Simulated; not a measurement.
# PrSb: the cost of one run

Computed with an electronic-structure code (DFT PBE+U (U_eff = 6 eV on Pr 4f), scalar-relativistic, plane waves, PAW, unless a step's input says otherwise).

1 further run of the same task is left out (it didn't finish).

### Step 1. The starting structure

Symmetry: Fm-3m, No. 225, cubic system. The conventional cell has a = 6.382 Å, b = 6.382 Å, c = 6.382 Å, α = 90.00°, β = 90.00°, γ = 90.00°. Pr (site symmetry m-3m) has 6 Sb at 3.19 Å as nearest neighbours. Sb (site symmetry m-3m) has 6 Pr at 3.19 Å as nearest neighbours.

As a file:

```
CELL_PARAMETERS angstrom
0.00000 3.19107 3.19107
3.19107 0.00000 3.19107
3.19107 3.19107 0.00000
ATOMIC_POSITIONS crystal
Pr 0.50000 0.50000 0.50000
Sb 0.00000 0.00000 0.00000
```

Starting moments: Pr 2.00 μB.

### Step 2. A coarse mesh, to find the state of the open shells

input.yaml reads:

```yaml
crystal:
  lattice:
    - [0.0, 3.191066719, 3.191066719]
    - [3.191066719, 0.0, 3.191066719]
    - [3.191066719, 3.191066719, 0.0]
  atoms:
    - { symbol: Pr, position: [0.5, 0.5, 0.5], spin: 2.0 }
    - { symbol: Sb, position: [0.0, 0.0, 0.0] }
basis:
  ecutwfc: 420
  ecutrho_ratio: 4
kpoints:
  mp_grid: { grid: [4, 4, 4] }
hamiltonian:
  xc: pbe
  hubbard: { sites: [{ species: Pr, l: f, u_eff: 6.0 }] }
scf:
  occupations: { method: gaussian, width: 0.05 }
output:
  forces: true
  stress: true
  eigenvalues: true
  populations: true
  hubbard: { sites: [{ species: Pr, l: f }] }
magnetization:
  spin_polarized: true
```

Started as:

```console
> dft run input.yaml --threads 2 --pin off --max-ram 2662MiB --backend cpu --events-out ev --progress --plain --runs-dir out
```

What time and memory should one allow on 2 threads of Arm Neoverse V2, shared host?

About 7.9 s, with a peak of 0.42 GiB.
